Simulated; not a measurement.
All numbers below come from DFT PBE, scalar-relativistic, plane waves, PAW. All cells share a 420 eV cutoff and Γ-centred k meshes spaced about 0.3 Å⁻¹ or finer (0.25 for metals, 2π included). No spin polarisation in the final relaxations.

Temperature and zero-point effects are left out. All come from trial cells, and lower structures may exist.

Problem. These unrelaxed guesses for Sn3C2 are each relaxed within their symmetry. Order them by the energy at which they end, lowest first.
1.

```
CELL_PARAMETERS angstrom
3.40000 0.00000 0.00000
-1.70000 2.94449 0.00000
0.00000 0.00000 9.80000
ATOMIC_POSITIONS crystal
Sn 0.33333 0.66667 0.19200
Sn 0.66667 0.33333 0.80800
Sn 0.00000 0.00000 0.50000
C 0.00000 0.00000 0.08000
C 0.00000 0.00000 0.92000
```

2.

```
CELL_PARAMETERS angstrom
4.27000 0.00000 0.00000
-2.13500 3.69793 0.00000
0.00000 0.00000 21.10000
ATOMIC_POSITIONS crystal
Sn 0.00000 0.00000 0.25250
Sn 0.66667 0.33333 0.17000
Sn 0.33333 0.66667 0.33500
Sn 0.00000 0.00000 0.50000
Sn 0.33333 0.66667 0.58250
Sn 0.66667 0.33333 0.41750
Sn 0.00000 0.00000 0.74750
Sn 0.33333 0.66667 0.83000
Sn 0.66667 0.33333 0.66500
C 0.66670 0.00000 0.00000
C 0.66670 0.66670 0.00000
C 0.00000 0.66670 0.00000
C 0.33330 0.33330 0.00000
C 0.00000 0.33330 0.00000
C 0.33330 0.00000 0.00000
```

3.

```
CELL_PARAMETERS angstrom
7.33000 0.00000 0.00000
0.00000 7.33000 0.00000
0.00000 0.00000 3.90000
ATOMIC_POSITIONS crystal
Sn 0.18100 0.68100 0.50000
Sn 0.81900 0.31900 0.50000
Sn 0.31900 0.18100 0.50000
Sn 0.68100 0.81900 0.50000
Sn 0.00000 0.00000 0.00000
Sn 0.50000 0.50000 0.00000
C 0.06500 0.43500 0.00000
C 0.93500 0.56500 0.00000
C 0.43500 0.93500 0.00000
C 0.56500 0.06500 0.00000
```

Solution. 2 (ends in P-3m1, 0 meV/atom), 1 (ends in P-3m1, 0.61 eV/atom), 3 (ends in P4/mbm, 0.65 eV/atom). Even the lowest end lies +0.12 eV/atom against the elements.

No dispersion correction is applied, so the spacing and binding between layers, chains or molecules are poorly described (P-3m1 at 24.7 Å³/atom), and this can change margins and order among such cells. Cells relaxed within their symmetry can be saddle points. Some candidate types were left out of the draw beforehand, so a known form may be missing.

Run times: 6 of the runs behind this (PBE cell relaxation; inputs of 5 to 15 atoms) needed 14 s to 11 min of wall time each (median 89 s), on one thread of Arm Neoverse V2. Launch command: `dft run input.yaml --threads 1 --pin off --max-ram 2560MiB --backend cpu --events-out ev --progress --plain --runs-dir out`. The hosts were shared, and the program was a development build.
